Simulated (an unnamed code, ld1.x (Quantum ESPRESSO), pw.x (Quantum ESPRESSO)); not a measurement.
**silicon (Si): does the TM potential hold in the solid?**

- Element: silicon
- Generator: ld1.x (Quantum ESPRESSO) 7.5
- Type: norm-conserving Troullier–Martins (Kleinman–Bylander form)
- Functional: PBE
- Relativity: scalar-relativistic
- Frozen core: [Ne]
- Valence charge: 4
- Reference configuration: 3s2 3p2
- Partial waves: 3s (bound): rc 1.35 bohr; 3p (bound): rc 2.00 bohr; 3d channel at 0.05 Ry: rc 1.60 bohr
- Local potential: the d channel
- Core correction: none

Crystal test: diamond Si in pw.x 7.5, no spin, 8³ k-points, Fermi–Dirac smearing 0.01 Ry, cutoffs 100/400 Ry. The reference is all-electron LAPW (unnamed code) with the same functional, mesh and smearing; V0 and B0 come from Birch–Murnaghan fits to the pressures at five volumes. Errors are pseudo minus all-electron; Δ is the rms difference of the E(V) curves that follow from these fits, minima aligned, over ±6 % about the mean V0. Mesh and smearing are coarse, so the numbers serve the comparison and aren't converged zero-temperature values; the lattice is a test structure that the element need not adopt.

```tsv
V (Å³/atom)	P all-electron (GPa)	P pseudo (GPa)
19.440	5.01	4.20
19.951	2.31	1.58
20.463	-0.05	-0.72
20.975	-2.12	-2.74
21.486	-3.93	-4.50
```

All-electron: a0 = 5.469 Å (V0 = 20.45 Å³/atom), B0 = 88.5 GPa.

Pseudopotential: mean pressure error (GPa): -0.68; a0 (Å): 5.455; a0 error (%): -0.26; B0 error (%): +0.6; Δ (meV/atom): 3.0.

**Question.** At the middle volume, how do free energy and pressure move when the wave cutoff is lowered (ecutrho kept at four times it)?

**Answer.**

```json
{"cutoff (Ry)": "45", "shift of F (meV/atom)": "+20.2", "shift of P (GPa)": "-0.10"}
{"cutoff (Ry)": "60", "shift of F (meV/atom)": "+15.5", "shift of P (GPa)": "-0.25"}
{"cutoff (Ry)": "80", "shift of F (meV/atom)": "+1.7", "shift of P (GPa)": "-0.14"}
```

Input at the middle volume:

```
&control
  calculation='scf', prefix='x', pseudo_dir='./', outdir='./tmp', tstress=.true., disk_io='none'
/
&system
  ibrav=0, nat=2, ntyp=1, ecutwfc=100, ecutrho=400, nbnd=11,
  occupations='smearing', smearing='fd', degauss=0.01
/
&electrons
  conv_thr=1e-09, mixing_beta=0.4, electron_maxstep=70
/
ATOMIC_SPECIES
Si 1.0 Si.UPF
CELL_PARAMETERS angstrom
  0.00000000 2.73520428 2.73520428
  2.73520428 0.00000000 2.73520428
  2.73520428 2.73520428 0.00000000
ATOMIC_POSITIONS crystal
Si 0.0000 0.0000 0.0000
Si 0.2500 0.2500 0.2500
K_POINTS automatic
8 8 8 0 0 0
```

```bash
pw.x < Si.scf.in > Si.scf.out
```

Lines of the output:

```
Message from routine setup:
     using ibrav=0 with symmetry is DISCOURAGED, use correct ibrav instead
     lattice parameter (alat)  =       7.3098  a.u.
     unit-cell volume          =     276.1823 (a.u.)^3
     number of electrons       =         8.00
     number of Kohn-Sham states=           11
     kinetic-energy cutoff     =     100.0000  Ry
     charge density cutoff     =     400.0000  Ry
     scf convergence threshold =      1.0E-09
     Exchange-correlation= PBE
     number of k points=    29  Fermi-Dirac smearing, width (Ry)=  0.0100
     iteration #  1     ecut=   100.00 Ry     beta= 0.40
     total energy              =     -15.76691185 Ry
     estimated scf accuracy    <       0.05517962 Ry
     iteration #  2     ecut=   100.00 Ry     beta= 0.40
     total energy              =     -15.76585447 Ry
     estimated scf accuracy    <       0.01554302 Ry
     iteration #  3     ecut=   100.00 Ry     beta= 0.40
     total energy              =     -15.76697848 Ry
     estimated scf accuracy    <       0.00031772 Ry
     iteration #  4     ecut=   100.00 Ry     beta= 0.40
     c_bands:  1 eigenvalues not converged
     total energy              =     -15.76739404 Ry
     estimated scf accuracy    <       0.00000894 Ry
     iteration #  5     ecut=   100.00 Ry     beta= 0.40
     total energy              =     -15.76744013 Ry
     estimated scf accuracy    <       0.00000432 Ry
     iteration #  6     ecut=   100.00 Ry     beta= 0.40
     total energy              =     -15.76748296 Ry
     estimated scf accuracy    <       0.00000029 Ry
     iteration #  7     ecut=   100.00 Ry     beta= 0.40
     total energy              =     -15.76748352 Ry
     estimated scf accuracy    <       0.00000003 Ry
     iteration #  8     ecut=   100.00 Ry     beta= 0.40
     total energy              =     -15.76748411 Ry
     estimated scf accuracy    <       0.00000004 Ry
     iteration #  9     ecut=   100.00 Ry     beta= 0.40
     the Fermi energy is     6.2745 ev
!    total energy              =     -15.76748421 Ry
     estimated scf accuracy    <          8.9E-11 Ry
     smearing contrib. (-TS)   =      -0.00026092 Ry
     The total energy is F=E-TS. E is the sum of the following terms:
     one-electron contribution =       4.58972183 Ry
     hartree contribution      =       1.11237116 Ry
     xc contribution           =      -4.79446220 Ry
     ewald contribution        =     -16.67485408 Ry
     convergence has been achieved in   9 iterations
          total   stress  (Ry/bohr**3)                   (kbar)     P=       -7.22
     Message from routine punch:
     Nothing written, as per user request (disk_io='none')
```

The run at the middle volume (29 k-points, 9 iterations) took about 20 s on one core of a shared host (Neoverse-V2, 96 threads, 742 GiB, load 24).
